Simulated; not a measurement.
# TlPb₂ (R-3m)

These are results of DFT PBE, scalar-relativistic, plane waves, PAW, not measurements.

Settings: cutoff 420 eV, Γ-centred mesh 18×18×18 on the computed 3-atom cell, Gaussian smearing of 0.10 eV; no spin polarisation.

The structure is relaxed at this level of theory with its symmetry kept, and needn't be the ground state of this composition.

```cif
data_structure
_symmetry_space_group_name_H-M 'R-3m:H'
_symmetry_Int_Tables_number 166
_cell_length_a 3.5492
_cell_length_b 3.5492
_cell_length_c 26.2547
_cell_angle_alpha 90.000
_cell_angle_beta 90.000
_cell_angle_gamma 120.000
_cell_volume 286.41
loop_
_atom_site_label
_atom_site_type_symbol
_atom_site_symmetry_multiplicity
_atom_site_Wyckoff_symbol
_atom_site_fract_x
_atom_site_fract_y
_atom_site_fract_z
_atom_site_occupancy
Tl1 Tl 3 a 0.00000 0.00000 0.00000 1
Pb1 Pb 6 c 0.33333 0.66667 0.88800 1
```

| Property | Result |
| --- | --- |
| Space group | R-3m (No. 166) |
| Volume per atom | 31.82 Å³ |
| Formation energy from the elements' standard states (uncorrected) | -0.001 eV/atom |
| Kohn–Sham band gap | none (metal) |
| Density of states at the Fermi level | 1.5 states/eV per cell |
| Orbital (Löwdin) character within 0.5 eV of the Fermi level | Pb 6p 59 %, Tl 6p 25 %, Pb 6s 8 % |
| Bader charge by site (e) | Tl (1 in the cell) -0.02, Pb (2 in the cell) 0.01 |

Spin-orbit coupling is left out, which matters for the bands of heavy elements.

The cell was found from a structure generator's guess, not taken from experiment. Löwdin shares on free-atom orbitals overweight diffuse shells.

Wall times with 3 atoms in the input, where recorded: PBE single point, 2.5 min; PBE cell relaxation, 3.8 min. They ran on one thread of Arm Neoverse V2. Launch command: `dft run input.yaml --threads 1 --pin off --max-ram 2560MiB --backend cpu --events-out ev --progress --plain --runs-dir out`. This isn't a like-for-like benchmark. The hosts were shared, so the times are rough. The program was a development build.
